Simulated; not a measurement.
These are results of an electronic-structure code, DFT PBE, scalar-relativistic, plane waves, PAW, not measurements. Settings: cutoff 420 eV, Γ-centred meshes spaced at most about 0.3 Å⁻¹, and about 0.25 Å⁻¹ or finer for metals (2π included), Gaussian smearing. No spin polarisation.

These are static total energies at zero pressure.

Two relaxed structures of Sn3GeP:

A.

```yaml
crystal:
  lattice:
    - [3.17091, -4.31834, 0.00000]
    - [3.17091, 4.31834, 0.00000]
    - [-0.67395, 0.00000, 5.39225]
  atoms:
    - { symbol: Sn, position: [0.39848, 0.93261, 0.35454] }
    - { symbol: Sn, position: [0.70852, 0.70852, 0.00985] }
    - { symbol: Sn, position: [0.93261, 0.39848, 0.35454] }
    - { symbol: Ge, position: [0.32387, 0.32387, 0.68459] }
    - { symbol: P, position: [0.12878, 0.12878, 0.03389] }
```

B.

```yaml
crystal:
  lattice:
    - [2.11297, -6.55154, 0.00000]
    - [2.11297, 6.55154, 0.00000]
    - [0.00000, 0.00000, 9.29377]
  atoms:
    - { symbol: Sn, position: [0.09800, 0.90200, 0.75000] }
    - { symbol: Sn, position: [0.90200, 0.09800, 0.25000] }
    - { symbol: Sn, position: [0.36118, 0.63882, 0.92745] }
    - { symbol: Sn, position: [0.63882, 0.36118, 0.07255] }
    - { symbol: Sn, position: [0.36118, 0.63882, 0.57255] }
    - { symbol: Sn, position: [0.63882, 0.36118, 0.42745] }
    - { symbol: Ge, position: [0.26650, 0.73350, 0.25000] }
    - { symbol: Ge, position: [0.73350, 0.26650, 0.75000] }
    - { symbol: P, position: [0.00000, 0.00000, 0.00000] }
    - { symbol: P, position: [0.00000, 0.00000, 0.50000] }
```

Question: Which is lower in energy, and by how much?

Answer: B is lower, by 15 meV/atom. A has space group Cm (No. 8), 29.5 Å³/atom and no gap on its mesh; B has space group Cmcm (No. 63), 25.7 Å³/atom and no gap. Counting Ge or Sn atoms around P (for each partner element, those within 1.25 times its shortest distance or 1.15 times the sum of covalent radii, where it is the nearest in units of that sum or under 1.3), A has P 4 and B has P 6. The denser one is the lower, and pressure would at first widen the difference. Even the lower one lies +0.13 eV/atom against the reference forms of the elements (uncorrected), so neither is stable at this level. Both come from invented guesses. The lowest form computed isn't among them: it has space group R3m (No. 160), 24.7 Å³/atom and lies 43 meV/atom below the best shown.

For metals, differences of a few meV/atom aren't resolved. Cells relaxed within their symmetry can be saddle points. Some types were kept out of the candidates beforehand, so the set may lack a known form.
